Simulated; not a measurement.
Theory: DFT PBE, scalar-relativistic, plane waves, PAW. All cells share a 420 eV cutoff and Γ-centred k meshes spaced about 0.3 Å⁻¹ or finer (0.25 for metals, 2π included). No spin polarisation.

All energies are static (0 K, no zero-point motion).

Two relaxed structures of Zn₃SnO:

A.

```cif
data_structure
_symmetry_space_group_name_H-M 'P4mm'
_symmetry_Int_Tables_number 99
_cell_length_a 3.7738
_cell_length_b 3.7738
_cell_length_c 6.3800
_cell_angle_alpha 90.000
_cell_angle_beta 90.000
_cell_angle_gamma 90.000
_cell_volume 90.86
loop_
_atom_site_label
_atom_site_type_symbol
_atom_site_symmetry_multiplicity
_atom_site_Wyckoff_symbol
_atom_site_fract_x
_atom_site_fract_y
_atom_site_fract_z
_atom_site_occupancy
Zn1 Zn 2 c 0.50000 0.00000 0.41717 1
Zn2 Zn 1 b 0.50000 0.50000 0.11796 1
Sn1 Sn 1 a 0.00000 0.00000 0.94139 1
O1 O 1 a 0.00000 0.00000 0.59431 1
```

B.

```cif
data_structure
_symmetry_space_group_name_H-M 'P4mm'
_symmetry_Int_Tables_number 99
_cell_length_a 3.8969
_cell_length_b 3.8969
_cell_length_c 6.0102
_cell_angle_alpha 90.000
_cell_angle_beta 90.000
_cell_angle_gamma 90.000
_cell_volume 91.27
loop_
_atom_site_label
_atom_site_type_symbol
_atom_site_symmetry_multiplicity
_atom_site_Wyckoff_symbol
_atom_site_fract_x
_atom_site_fract_y
_atom_site_fract_z
_atom_site_occupancy
Zn1 Zn 2 c 0.00000 0.50000 0.47673 1
Zn2 Zn 1 b 0.50000 0.50000 0.97569 1
Sn1 Sn 1 a 0.00000 0.00000 0.12209 1
O1 O 1 b 0.50000 0.50000 0.63897 1
```

Task: Which placement of the atoms is lower in energy, and by how much?

Result: They are level within the accuracy (under 1 meV/atom apart). The two share one framework of sites and differ in which element sits where. A has space group P4mm (No. 99), 18.2 Å³/atom and no gap on its mesh; B has space group P4mm (No. 99), 18.3 Å³/atom and no gap. Counting Sn or Zn atoms around O (for each partner element, those within 1.25 times its shortest distance or 1.15 times the sum of covalent radii, where it is the nearest in units of that sum or under 1.3), A and B both have O 5. Both come from trial cells of a structure search, whose lowest cell (Pm, 17.5 Å³/atom) lies 112 meV/atom below the lower of the two.

The k mesh leaves some 4 meV/atom of noise in the energy of each metallic cell. Cells relaxed within their symmetry can be saddle points.

Run times: 3 of the runs behind this (PBE cell relaxation; inputs of 5 atoms) needed 3.8 to 6.9 min of wall time each, on one thread of Arm Neoverse V2. Launch command: `dft run input.yaml --threads 1 --pin off --max-ram 2560MiB --backend cpu --events-out ev --progress --plain --runs-dir out`. The hosts were shared, so the times are rough. The program was a development build.
